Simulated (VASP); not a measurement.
# CdO (P6_3mc) in VASP: settings compared, part 2 of 2

VASP 6.6.1.

## (3) Single point, HSE06

Input file POSCAR:

```
CdO                                     
1.0
    3.6011263457      0.0000000000      0.0000000000
   -1.8005631728      3.1186668976     -0.0000000000
    0.0000000000      0.0000000000      5.5868489220
  Cd              O             
     2     2
Direct
     0.3333333332999970    0.6666666667000030    0.9938702807508720
     0.6666666667000030    0.3333333332999970    0.4938702807508720
     0.3333333332999970    0.6666666667000030    0.3861297192491306
     0.6666666667000030    0.3333333332999970    0.8861297192491305
```

Input file INCAR.step1:

```
SYSTEM = CdO
PREC     = Accurate       ! precision mode
ENCUT    = 520            ! plane-wave cutoff, eV
EDIFF    = 1E-5           ! SCF threshold, eV
ISMEAR   = -1             ! smearing method
SIGMA    = 0.05           ! smearing width, eV
LREAL    = .FALSE.        ! projectors in reciprocal space
LASPH    = .TRUE.         ! aspherical terms in the spheres
NELM     = 100            ! most SCF steps
ALGO     = Normal         ! electronic algorithm
ISIF     = 2              ! what is computed and relaxed
LWAVE    = .TRUE.         ! write WAVECAR
LCHARG   = .FALSE.        ! write CHGCAR
NBANDS   = 26             ! bands
GGA      = PE             ! functional
```

Input file INCAR.step2:

```
SYSTEM = CdO
PREC     = Accurate       ! precision mode
ENCUT    = 520            ! plane-wave cutoff, eV
EDIFF    = 1E-6           ! SCF threshold, eV
ISMEAR   = -1             ! smearing method
SIGMA    = 0.05           ! smearing width, eV
LREAL    = .FALSE.        ! projectors in reciprocal space
LASPH    = .TRUE.         ! aspherical terms in the spheres
NELM     = 100            ! most SCF steps
ALGO     = Normal         ! electronic algorithm
ISIF     = 2              ! what is computed and relaxed
LWAVE    = .FALSE.        ! write WAVECAR
LCHARG   = .FALSE.        ! write CHGCAR
GGA      = PE             ! functional
LHFCALC  = .TRUE.         ! exact exchange
HFSCREEN = 0.2            ! screening, 1/A
PRECFOCK = Fast         
NBANDS   = 26             ! bands
ISTART   = 1
```

Input file KPOINTS:

```
Automatic mesh
0
G
  6 6 4
  0 0 0
```

Potentials or basis: VASP PAW PBE potentials, release 64 (Cd, O).

Launch:

```console
cat potpaw_PBE.64/Cd/POTCAR potpaw_PBE.64/O/POTCAR > POTCAR
cp INCAR.step1 INCAR
mpirun -np 1 vasp_std > vasp.out
cp INCAR.step2 INCAR
mpirun -np 1 vasp_std > vasp.out
```

OUTCAR:

```text
SYSTEM = CdO
   PREC = Accurate
   ENCUT = 520
   EDIFF = 1E-6
   ISMEAR = -1
   LREAL = .FALSE.
   LASPH = .TRUE.
   NELM = 100
   ISIF = 2
   GGA = PE
   LHFCALC = .TRUE.
   HFSCREEN = 0.2
   PRECFOCK = Fast
   ISTART = 1

 ion  position               nearest neighbor table
   1  0.333  0.667  0.994-   4 2.16   4 2.16   4 2.16   3 2.19   2 3.48   2 3.48   2 3.48   2 3.48
                             2 3.48   2 3.48
   2  0.667  0.333  0.494-   3 2.16   3 2.16   3 2.16   4 2.19   1 3.48   1 3.48   1 3.48   1 3.48
                             1 3.48   1 3.48
   3  0.333  0.667  0.386-   2 2.16   2 2.16   2 2.16   1 2.19
   4  0.667  0.333  0.886-   1 2.16   1 2.16   1 2.16   2 2.19

  LATTYP: Found a hexagonal cell.
 ALAT       =     3.6011263457
 C/A-ratio  =     1.5514170806

  Lattice vectors:

 A1 = (   3.6011263457,   0.0000000000,   0.0000000000)
 A2 = (  -1.8005631728,   3.1186668976,   0.0000000000)
 A3 = (   0.0000000000,   0.0000000000,   5.5868489220)

Analysis of symmetry for initial positions (statically):
=====================================================================
 Subroutine PRICEL returns:
 Original cell was already a primitive cell.

 Routine SETGRP: Setting up the symmetry group for a
 hexagonal supercell.

 Subroutine GETGRP returns: Found 12 space group operations
 (whereof  6 operations were pure point group operations)
 out of a pool of 24 trial point group operations.

The static configuration has the point symmetry C_3v.
 The point group associated with its full space group is C_6v.

Analysis of symmetry for dynamics (positions and initial velocities):
=====================================================================
 Subroutine PRICEL returns:
 Original cell was already a primitive cell.

 Routine SETGRP: Setting up the symmetry group for a
 hexagonal supercell.

 Subroutine GETGRP returns: Found 12 space group operations
 (whereof  6 operations were pure point group operations)
 out of a pool of 24 trial point group operations.

The dynamic configuration has the point symmetry C_3v.
 The point group associated with its full space group is C_6v.

 Subroutine INISYM returns: Found 12 space group operations
 (whereof  6 operations are pure point group operations),
 and found     1 'primitive' translations

----------------------------------------------------------------------------------------

                                     Primitive cell

  volume of cell :      62.7443

  direct lattice vectors                    reciprocal lattice vectors
     3.601126346  0.000000000  0.000000000     0.277690896  0.160324913  0.000000000
    -1.800563173  3.118666898  0.000000000     0.000000000  0.320649827  0.000000000
     0.000000000  0.000000000  5.586848922     0.000000000  0.000000000  0.178991774

  length of vectors
     3.601126346  3.601126346  5.586848922     0.320649827  0.320649827  0.178991774

  position of ions in fractional coordinates (direct lattice)
     0.333333333  0.666666667  0.993870281
     0.666666667  0.333333333  0.493870281
     0.333333333  0.666666667  0.386129719
     0.666666667  0.333333333  0.886129719

  ion indices of the primitive-cell ions
[... 38 lines left out ...]
  0.166667  0.166667  0.000000      6.000000
  0.333333  0.166667  0.000000     12.000000
[... 13 lines left out ...]
  0.333333  0.166667  0.500000     12.000000
  0.333333  0.333333  0.500000      2.000000
   k-points           NKPTS =     21   k-points in BZ     NKDIM =    144   number of bands    NBANDS=     26
   number of dos      NEDOS =    301   number of ions     NIONS =      4
   total plane-waves  NPLWV =  32928
   dimension x,y,z NGX =    28 NGY =   28 NGZ =   42
   dimension x,y,z NGXF=    56 NGYF=   56 NGZF=   84
   ions per type =               2   2
   NGX,Y,Z   is equivalent  to a cutoff of  12.93, 12.93, 12.50 a.u.
   NGXF,Y,Z  is equivalent  to a cutoff of  25.85, 25.85, 25.00 a.u.
 SYSTEM =  CdO
   PREC   = accura    normal or accurate (medium, high low for compatibility)
   ISTART =      1    job   : 0-new  1-cont  2-samecut
   ICHARG =      0    charge: 1-file 2-atom 10-const
   ISPIN  =      1    spin polarized calculation?
   LNONCOLLINEAR =      F non collinear calculations
   LSORBIT =      F    spin-orbit coupling
   LASPH  =      T    aspherical Exc in radial PAW
   ENCUT  =  520.0 eV  38.22 Ry    6.18 a.u.   6.70  6.70 10.39*2*pi/ulx,y,z
   NELM   =    100;   NELMIN=  2; NELMDL=  0     # of ELM steps
   EDIFF  = 0.1E-05   stopping-criterion for ELM
   LREAL  =      F    real-space projection
   EDIFFG = 0.1E-04   stopping-criterion for IOM
   NSW    =      0    number of steps for IOM
   IBRION =     -1    ionic relax: 0-MD 1-quasi-New 2-CG
   NFREE  =      0    steps in history (QN), initial steepest desc. (CG)
   ISIF   =      2    stress and relaxation
   ISYM   =      3    0-nonsym 1-usesym 2-fastsym
   POTIM  = 0.5000    time-step for ionic-motion
   TEBEG  =    0.0;   TEEND  =   0.0 temperature during run
   PSTRESS=    0.0 pullay stress
   NELECT =      36.0000    total number of electrons
   NUPDOWN=      -1.0000    fix difference up-down
   EMIN   =  10.00;   EMAX   =-10.00  energy-range for DOS
   EFERMI =   0.00;   METHOD = LEGACY
   ISMEAR =    -1;   SIGMA  =   0.05  broadening in eV -4-tet -1-fermi 0-gaus
   EFERMI_NEDOS =   21; number of points for ismear=-14 and -15
   IALGO  =     38    algorithm
   IMIX   =      1    mixing-type and parameters
     AMIX     =   0.40;   BMIX     =  1.00
     AMIX_MAG =   1.60;   BMIX_MAG =  1.00
  volume/ion in A,a.u.               =      15.69       105.85
  Fermi-wavevector in a.u.,A,eV,Ry     =   1.360351  2.570690 25.178319  1.850554
  Thomas-Fermi vector in A             =   2.487020
   LORBIT       =      0    0 simple, 1 ext, 2 COOP (PROOUT), +10 PAW based schemes
   GGA     = PE    functional components
   LHFCALC =     T    Hartree Fock is set to
   PRECFOCK=fast      Normal, Fast or Accurate (Low or Medium for compatibility)
   ENCUT4O =  -1.0   cutoff for four orbital integrals eV
   NKREDX  =     1    reduce k-point grid by
   NKREDY  =     1    reduce k-point grid by
   NKREDZ  =     1    reduce k-point grid by
   AEXX    =    0.2500 exact exchange contribution
   HFSCREEN=    0.2000 screening length (either q_TF or 0.3 A-1)
   HFSCREENC=   0.2000 screening length for correlation (either q_TF or 0.3 A-1)
   ENCUTFOCK=  -1.0 apply spherical cutoff to Coloumb kernel
   IVDW    =     0    specifies the selected vdW correction
   LEPSILON=     F    determine dielectric tensor
   LRPA    =     F    only Hartree local field effects (RPA)
 non-spin polarized calculation
  energy-cutoff  :      520.00
  volume of cell :       62.74
 maximum number of plane-waves:      1713
 NGX is ok and might be reduce to    28
  NGX = 16; NGY = 16; NGZ = 24

 number of electron      35.9999998 magnetization

 Free energy of the ion-electron system (eV)
  ---------------------------------------------------
  ext. energy  EPLUGINS =         0.00000000
  ---------------------------------------------------
  free energy    TOTEN  =       -19.90406221 eV

  energy without entropy =      -19.90406183  energy(sigma->0) =      -19.90406202

 E-fermi :   0.3075     XC(G=0):  -8.4772

 val. band max:       -0.2760395185   @ k =   0.0000   0.0000   0.0000
 cond. band min:       0.8433891086   @ k =   0.0000   0.0000   0.0000
 fundamental gap:      1.1194286272
 Fermi energy:         0.3075491226

 k-point     1 :       0.0000    0.0000    0.0000
  band No.  band energies     occupation
      1     -18.9938      2.00000
      2     -18.6521      2.00000
      3      -8.2612      2.00000
      4      -8.2612      2.00000
      5      -8.1178      2.00000
      6      -8.0832      2.00000
[... 598 lines left out ...]
     25      15.5703      0.00000
     26      15.5703      0.00000

------------------------ aborting loop because EDIFF is reached ----------------------------------------

  FORCE on cell =-STRESS in cart. coord.  units (eV):
  Direction    XX          YY          ZZ          XY          YZ          ZX
  --------------------------------------------------------------------------------------
  -------------------------------------------------------------------------------------
  Total        2.3953812      2.3953812      2.2518919      0.0000000      0.0000000      0.0000000
  in kB       61.1661224     61.1661224     57.5021196      0.0000000      0.0000000      0.0000000
  external PRESSURE =      59.9447882 kB  Pullay stress =       0.0000000 kB

 VOLUME and BASIS-vectors are now :
 -----------------------------------------------------------------------------
  energy-cutoff  :      520.00
  volume of cell :       62.74
      direct lattice vectors                 reciprocal lattice vectors
     3.601126346  0.000000000  0.000000000     0.277690896  0.160324913  0.000000000
    -1.800563173  3.118666898  0.000000000     0.000000000  0.320649827  0.000000000
     0.000000000  0.000000000  5.586848922     0.000000000  0.000000000  0.178991774

 POSITION                                       TOTAL-FORCE (eV/Angst)
 -----------------------------------------------------------------------------------
     -0.00000      2.07911      5.55260        -0.000000     -0.000000     -0.015917
      1.80056      1.03956      2.75918         0.000000      0.000000     -0.015917
     -0.00000      2.07911      2.15725         0.000000      0.000000      0.015917
      1.80056      1.03956      4.95067         0.000000      0.000000      0.015917
 -----------------------------------------------------------------------------------
    total drift:                                0.000000     -0.000003     -0.002153

  FREE ENERGIE OF THE ION-ELECTRON SYSTEM (eV)
  ---------------------------------------------------
  free  energy   TOTEN  =       -19.9040622126 eV

  energy  without entropy=      -19.9040618275  energy(sigma->0) =      -19.90406202
```

It took 45 min on 1 thread of AMD EPYC 9R45 (Zen 5), shared host; peak memory 0.28 GiB.

Results:

```yaml
Free_energy: -19.9041 eV
Pressure: 6.0 GPa
Largest_force: 0.016 eV/Å
Band_gap_on_the_k_mesh: 1.12 eV, direct
```

Forces in eV/Å, atoms in the order of the input:
```
Cd   0.000  0.000 -0.016
Cd   0.000  0.000 -0.016
O    0.000  0.000  0.016
O    0.000  0.000  0.016
```

Stress tensor (GPa, compression positive):
```
6.12 0.00 0.00
0.00 6.12 0.00
0.00 0.00 5.75
```

Caveat: the PAW data sets were made with another functional, which shifts forces and pressure a little.

## (4) Single point, PBE0

POSCAR is that of step 3.

INCAR.step1 is that of step 3.

INCAR.step2, as its differences from that of step 3:

```diff
@@ -15,4 +15,5 @@
 LHFCALC  = .TRUE.         ! exact exchange
-HFSCREEN = 0.2            ! screening, 1/A
+AEXX     = 0.25           ! exact-exchange fraction
 PRECFOCK = Fast         
+HFRCUT   = -1           
 NBANDS   = 26             ! bands
```

KPOINTS is that of step 3.

Launch:

```console
cat potpaw_PBE.64/Cd/POTCAR potpaw_PBE.64/O/POTCAR > POTCAR
cp INCAR.step1 INCAR
mpirun -np 1 vasp_std > vasp.out
cp INCAR.step2 INCAR
mpirun -np 1 vasp_std > vasp.out
```

Wall time 44 min (1 thread of AMD EPYC 9R45 (Zen 5), shared host); peak memory 0.19 GiB.

The run converged. Its results:

| Quantity | Value |
| --- | --- |
| Free energy | -21.0157 eV |
| Pressure | 5.8 GPa |
| Largest force | 0.016 eV/Å |
| Band gap on the k mesh | 1.75 eV, direct |

Forces in eV/Å, atoms in the order of the input:
```
Cd   0.000  0.000 -0.016
Cd   0.000  0.000 -0.016
O    0.000  0.000  0.016
O    0.000  0.000  0.016
```

Stress tensor (GPa, compression positive):
```
5.97 0.00 0.00
0.00 5.97 0.00
0.00 0.00 5.60
```

Levels at points of the mesh, in eV from the valence-band top:
| k point | band 16 | band 17 | band 18 | band 19 | band 20 | band 21 |
| --- | --- | --- | --- | --- | --- | --- |
| (0.00, 0.00, 0.00) | -0.18 | 0.00 | 0.00 | 1.75 | 6.46 | 9.31 |
| (0.50, 0.00, 0.00) | -2.19 | -1.16 | -0.93 | 6.85 | 8.01 | 9.48 |
| (0.00, 0.00, 0.50) | -0.38 | -0.38 | -0.38 | 4.46 | 4.46 | 11.65 |
| (0.50, 0.00, 0.50) | -1.52 | -1.20 | -1.20 | 7.14 | 7.14 | 9.41 |

Caveat: the PAW data sets were made with another functional, which shifts forces and pressure a little.

## (5) The runs side by side

| task | level | potentials or basis | cell | k mesh | cutoff (eV) | grid for exact exchange (PRECFOCK) | screening parameter | exchange at q = 0 | gap on the mesh (eV) | pressure (GPa) | largest force (eV/Å) |
| --- | --- | --- | --- | --- | --- | --- | --- | --- | --- | --- | --- |
| relaxation of cell and atoms | LDA | VASP PAW LDA potentials, release 64 (Cd, O) | relaxed | 8 × 8 × 5 | 600 | - | - | - | none | 0.0 | - |
| single point | HSE06 | VASP PAW PBE potentials, release 64 (Cd, O) | P6_3mc, 15.69 Å³/atom | 6 × 6 × 4 | 520 | Fast | 0.2 1/A | - | 1.12 | 6.0 | 0.02 |
| single point | PBE0 | VASP PAW PBE potentials, release 64 (Cd, O) | P6_3mc, 15.69 Å³/atom | 6 × 6 × 4 | 520 | Fast | - | truncated | 1.75 | 5.8 | 0.02 |

Alike in all rows: no spin polarisation; smearing fermi-dirac 0.05 eV.

Caveats: the PAW data sets were made with another functional, which shifts forces and pressure a little (some runs).

Total energies depend on the potentials used, so only differences within one code and one set of settings carry meaning.
